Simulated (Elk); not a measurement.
## Hf (bcc type) with the speed of light scaled

```xyz
1
Lattice="-1.7800 1.7800 1.7800 1.7800 -1.7800 1.7800 1.7800 1.7800 -1.7800" Properties=species:S:1:pos:R:3 pbc="T T T"
Hf    0.0000    0.0000    0.0000
```

The cell is a prototype at a set volume, not relaxed; it needn't be the stable phase.

Level of theory: DFT with PBE, with spin–orbit coupling, in Elk 11.2.3 (with local patches); a Γ-centred 15×15×15 k mesh, Fermi–Dirac smearing of 0.082 eV, R·Kmax = 7.5, lmax = 8, sphere radii Hf 2.60 bohr, no spin polarisation. all-electron APW+lo with Dirac cores.

Elk adds spin–orbit coupling in a second variation, which leaves splittings of heavy p states low (gaps of thallium halides came out 0.2 eV above those of Dirac's equation). Elk's basis wasn't converged run by run.

The speed of light is multiplied by the factor in the first column at a fixed cell: 100 is the non-relativistic limit, and factors under 1 make relativity stronger than in nature. Core levels are depths below the Fermi level (valence top where gapped); d and s states are counted within 12 eV under the Fermi level.

```csv
c/c0,"N(EF), interpolated DOS (states/eV/atom)",Hf 4s (eV),Hf 4p splitting (eV),centre of filled d (eV),filled s in the sphere (e),"sphere electrons − Z, Hf"
0.75,2.19,595.4,127.67,?,0.48,-2.121
1,1.93,506.3,58.46,-1.15,0.34,-2.092
2,1.69,444.1,12.36,-1.12,0.27,-2.039
100,1.60,426.8,0.00,-1.12,?,-2.017
```

Question: Give the missing entry: row "0.75", column "centre of filled d (eV)".

Answer: -1.22.

Question: Give the missing entry: row "100", column "filled s in the sphere (e)".

Answer: 0.25.

Run times: 4 timed runs behind this needed 93 s to 1.8 min of wall time each, on one thread of Arm Neoverse V1. Launch command: `OMP_NUM_THREADS=1 elk`. The hosts were shared with other jobs, which can slow a run.
